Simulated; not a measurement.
input.yaml:

```yaml
crystal:
  lattice:
    - [-2.0614641902, 2.0614641902, 5.3985869136]
    - [2.0614641902, -2.0614641902, 5.3985869136]
    - [2.0614641902, 2.0614641902, -5.3985869136]
  atoms:
    - { symbol: Th, position: [0.0, 0.0, 0.0] }
    - { symbol: Rh, position: [0.75, 0.25, 0.5] }
    - { symbol: Rh, position: [0.25, 0.75, 0.5] }
    - { symbol: Si, position: [0.374, 0.374, 0.0] }
    - { symbol: Si, position: [0.626, 0.626, 0.0] }
basis:
  ecutwfc: 420
  ecutrho_ratio: 4
kpoints:
  mp_grid: { grid: [6, 6, 6] }
hamiltonian:
  xc: pbe
scf:
  occupations: { method: gaussian, width: 0.05 }
output:
  forces: true
  stress: true
  eigenvalues: true
relax:
  f_tol: 0.04
  max_steps: 40
  cell: { stress_tol: 0.4, fix: [volume] }
```

Launched as:
```sh
dft run input.yaml --threads 8 --pin off --max-ram 12288MiB --backend cpu --events-out ev --progress --plain --runs-dir out
```

The start was a prototype's sites filled with these elements; the Crystallography Open Database holds the compound in this structure.

What the program printed, in part:

```
Pseudopotentials: kind: paw
Pseudopotential: Th, paw, valence charge 12, recommended cutoff 420 eV (normal), Th.paw
Pseudopotential: Rh, paw, valence charge 17, recommended cutoff 420 eV (normal), Rh.paw
Pseudopotential: Si, paw, valence charge 4, recommended cutoff 420 eV (normal), Si.paw
Crystal: 5 atoms, lattice volume = 91.768 Å³
Basis set: ecut = 420 eV, 1799 PW (Γ), FFT grids on a1+a3, a2+a3, a3, exchange–correlation on 60×60×90 points (8 copies of the dense FFT grid, shifted against one another)
Bands: 33, of which v1, the nominal top of the filled ones, is band 27 counted from 1 (26 counted from 0)
Symmetry: 16 space group operations
Space group: I4/mmm (ITA 139), of the structure as read, at distance tolerance 4.5e-5 Å
k-points: 30 of 216
Initial density: superposition of atomic densities (neutral atoms: chi_scale 0, normalization atom), corrected by the library's trained network
Initial wavefunctions: pseudopotential atomic-orbital guess
Functional: x = pbe(κ = 0.804, μ = 0.21951), c = pbe(β = 0.06672)
```

```
SCF iter   1: F=—  HF=-27316.290565 eV  |F-HF|=—  |Δ(HF+E_count)|=         —  Δρ=3.10e-3  dr2=8.84e-3
SCF iter   2: F=—  HF=-27316.291256 eV  |F-HF|=—  |Δ(HF+E_count)|=   6.91e-4  Δρ=1.59e-3  dr2=3.61e-3
SCF iter   3: F=—  HF=-27316.290729 eV  |F-HF|=—  |Δ(HF+E_count)|=   5.27e-4  Δρ=6.62e-4  dr2=4.50e-4
SCF iter   4: F=—  HF=-27316.290631 eV  |F-HF|=—  |Δ(HF+E_count)|=   9.84e-5  Δρ=1.84e-4  dr2=6.93e-5
SCF iter   5: F=—  HF=-27316.290621 eV  |F-HF|=—  |Δ(HF+E_count)|=   9.52e-6  Δρ=6.55e-5  dr2=3.37e-6
SCF iter   6: F=—  HF=-27316.290622 eV  |F-HF|=—  |Δ(HF+E_count)|=   5.58e-7  Δρ=1.09e-5  dr2=1.31e-7
SCF iter   7: F=-27316.290622 eV  HF=-27316.290622 eV  |F-HF|=9.97e-10  |Δ(HF+E_count)|=   7.14e-9  Δρ=2.22e-6  dr2=3.65e-9
SCF 1 converged in 7 iterations: F = -27316.290622 eV  dr2 = 3.65e-9
relax step   1: F+E_penalty+E_count = -27316.29062174 eV  Δ(F+E_penalty+E_count) = +0.000e0 eV  max|allowed force component| = 6.820e-2 eV/Å  Δτ_max = 0.0000 Å  P = -8.278 GPa  Ω = 91.768 Å³  fix = [volume]  reactions: volume -8.278 GPa  (7 SCF iters, dr2 threshold 1.00e-7 eV, accepted)
SCF iter   1: F=—  HF=-27316.342414 eV  |F-HF|=—  |Δ(HF+E_count)|=         —  Δρ=4.77e-3  dr2=9.44e-3
...
SCF 2 converged in 6 iterations: F = -27316.340866 eV  dr2 = 4.94e-8
SCF 3 converged in 6 iterations: F = -27316.354327 eV  dr2 = 1.33e-8
SCF 4 converged in 6 iterations: F = -27316.354642 eV  dr2 = 4.14e-10
...
SCF iter   4: F=-27316.354801 eV  HF=-27316.354801 eV  |F-HF|=3.67e-10  |Δ(HF+E_count)|=   2.17e-7  Δρ=8.02e-7  dr2=5.21e-10
SCF iter   5: F=-27316.354801 eV  HF=-27316.354801 eV  |F-HF|=3.64e-12  |Δ(HF+E_count)|=  4.37e-11  Δρ=2.58e-7  dr2=3.83e-11
SCF iter   6: F=-27316.354801 eV  HF=-27316.354801 eV  |F-HF|=1.09e-11  |Δ(HF+E_count)|=  2.18e-11  Δρ=4.62e-8  dr2=3.24e-12
SCF 5 converged in 6 iterations: F = -27316.354801 eV  dr2 = 3.24e-12
```

```
SCF converged after 6 iterations
Free energy (F): -27316.354801 eV
E sigma→0 (E₀):  -27316.352137 eV
Entropy (-TS):   -0.005327 eV (-1.065 meV/atom)
Fermi energy:    15.321185 eV
--- Forces (eV/Å), atoms counted from 1 ---
  atom   1  Th     0.00000000     0.00000000     0.00000000
  atom   2  Rh     0.00000000     0.00000000     0.00000000
  atom   3  Rh     0.00000000     0.00000000     0.00000000
  atom   4  Si     0.00000000     0.00000000    -0.00547033
  atom   5  Si     0.00000000     0.00000000     0.00547033
--- Stress (GPa, compression-positive) ---
       -9.210277       0.000000       0.000000
        0.000000      -9.210277       0.000000
        0.000000       0.000000      -9.232974
  P = ⅓ Tr σ = -9.2178 GPa (-92.178 kbar)
--- Relaxed structure (4 steps of the walk, 4 accepted, 1 SCFs on fresh bases) ---
  F+E_penalty+E_count = -27316.35480087 eV   max|allowed force component| = 5.470e-3 eV/Å   (the final SCF, on the basis selected at the relaxed cell)
  cell:  # Å, volume = 91.7681 Å³
    - [-2.09961, 2.09961, 5.20419]
    - [2.09961, -2.09961, 5.20419]
    - [2.09961, 2.09961, -5.20419]
  atoms:
    - { symbol: Th, position: [0.00000, 0.00000, 0.00000] }
    - { symbol: Rh, position: [0.75000, 0.25, 0.50000] }
    - { symbol: Rh, position: [0.25, 0.75000, 0.50000] }
    - { symbol: Si, position: [0.37662, 0.37662, 0.00000] }
    - { symbol: Si, position: [0.62338, 0.62338, 0.00000] }
```

In short (PBE): energy lowered by 12.8 meV/atom, pressure -9.2 GPa, gap on the mesh zero (metallic).

Cost: 3.3 s on 8 threads of Intel(R) Xeon(R) 6975P-C (Granite Rapids), on a shared host, peak memory 0.63 GiB.

Total energies depend on the potentials used, so only differences within one code and one set of settings carry meaning.

Spin–orbit coupling, which matters for such heavy elements, is left out. The k-mesh is coarse, so small energy differences aren't converged.
